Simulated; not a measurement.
Two states of VO2

```
CELL_PARAMETERS angstrom
4.52623 0.00000 0.00000
0.00000 4.52623 0.00000
0.00000 0.00000 2.97533
ATOMIC_POSITIONS crystal
V 0.00000 0.00000 0.00000
V 0.50000 0.50000 0.50000
O 0.30400 0.30400 0.00000
O 0.69600 0.69600 0.00000
O 0.80400 0.19600 0.50000
O 0.19600 0.80400 0.50000
```

Method: PBE, with U_eff = 5.63 eV on V d (all-electron-ortho-atomic projectors); PAW, plane waves to 420 eV, 5×5×8 Γ-centred mesh, fermi-dirac occupations (width 0.1 eV), atoms fixed.

State A: V1 up, V2 up (collinear spin). State B: V1 down, V2 up (collinear spin).

Problem. Which state is lower, and how do they differ?

Solution. State A is lower by 6.1 meV an atom at zero smearing.

| state | free energy (meV/atom) | largest moment in a small sphere (μB) | net moment (μB/cell) | gap on mesh (eV) | pressure (GPa) | largest force (eV/Å) |
| --- | --- | --- | --- | --- | --- | --- |
| A | 0.0 | 0.90 | 2.00 | 1.30 | 2.7 | 0.47 |
| B | 6.1 | 0.85 | 0.00 | 1.64 | 2.6 | 0.48 |

Origin: a known structure type with other elements, at an estimated volume, so it need not be a known compound. Caveats: an odd or shifted mesh can miss the band edges, so this level's true gap may be smaller.

Of two timed runs behind this (inputs of 6 atoms), the shorter took 51 s of wall time and the longer 75 s, on one thread (processor not recorded). The program was a development build.
